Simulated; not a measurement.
**Zn started midway between two neighbours in wurtzite ZnO, 97 atoms, charge +2**

All numbers come from an electronic-structure code (PAW, plane waves, no spin–orbit coupling) at the single k point (¼, ¼, ¼) without its symmetry partners. The atoms were relaxed with PBEsol in a fixed cell; other functionals are single points on those atoms unless said otherwise. The valence top and gap of the host come from its small cell on a dense mesh, with the band extrema sought between the mesh points, lined up by the mean potential, PBEsol gap 0.70 eV, HSE06 gap 2.53 eV, r²SCAN gap 1.24 eV. The charge correction uses an assumed dielectric constant of 8.3.

Cell: a = 9.690 Å, b = 11.189 Å, c = 10.429 Å, α = 90.00°, β = 90.00°, γ = 90.00°.

Nearest atoms after relaxation, from the placed atom (for vacancies from the middle of the vacant sites): O at 1.85 Å, O at 2.01 Å, O at 2.01 Å, O at 2.16 Å, Zn at 2.42 Å, O at 2.97 Å, Zn at 3.00 Å, Zn at 3.09 Å.

Chemical potentials μ are those of reference phases of the elements at zero temperature by the same functional (the usual solids, diamond for C, grey Sn, and the molecules H2, N2, O2, F2, Cl2, Br2 and S8).

| functional | E(defect) − E(host) − Σ nμ + q·E_VBM (eV) | monopole (eV) | alignment (eV) | formation energy at E_F = VBM (eV) | moment (μB) | wall time, shared host |
| --- | --- | --- | --- | --- | --- | --- |
| PBEsol | -0.81 | 0.94 | -0.01 | 0.12 | 0 (no spin) | 7.6 s on NVIDIA GB200 (relaxation) |
| HSE06 | -2.73 | 0.94 | 0.01 | -1.78 | 0 (no spin) | 39 s on NVIDIA GB200 |
| r²SCAN | -1.13 | 0.94 | 0.00 | -0.19 | 0 (no spin) | 4.9 s on NVIDIA GB200 |

HSE06 one-electron levels near the gap (the ten most localised at most), from the host's valence top, not corrected for the charge's images:

| level (eV) | spin | filling | atoms sharing it | element of the atom with most weight |
| --- | --- | --- | --- | --- |
| -0.29 | both | 2.00 | 57.1 | spread |
| -0.26 | both | 2.00 | 64.0 | spread |
| -0.23 | both | 2.00 | 63.3 | spread |
| -0.21 | both | 2.00 | 59.3 | spread |
| -0.17 | both | 2.00 | 59.8 | spread |
| -0.17 | both | 2.00 | 67.1 | spread |
| 0.03 | both | 2.00 | 60.3 | spread |
| 0.11 | both | 2.00 | 59.0 | spread |

r²SCAN one-electron levels near the gap (the ten most localised at most), from the host's valence top, not corrected for the charge's images:

| level (eV) | spin | filling | atoms sharing it | element of the atom with most weight |
| --- | --- | --- | --- | --- |
| -0.26 | both | 2.00 | 62.0 | spread |
| -0.23 | both | 2.00 | 68.8 | spread |
| -0.21 | both | 2.00 | 70.0 | spread |
| -0.20 | both | 2.00 | 65.2 | spread |
| -0.15 | both | 2.00 | 68.6 | spread |
| -0.14 | both | 2.00 | 72.8 | spread |
| 0.04 | both | 2.00 | 66.5 | spread |
| 0.12 | both | 2.00 | 64.7 | spread |

All elements are taken at their own reference at once; growth conditions shift these energies, within the limits that competing phases set.

One k point and a cell of this size can leave errors of several tenths of an eV in such numbers.
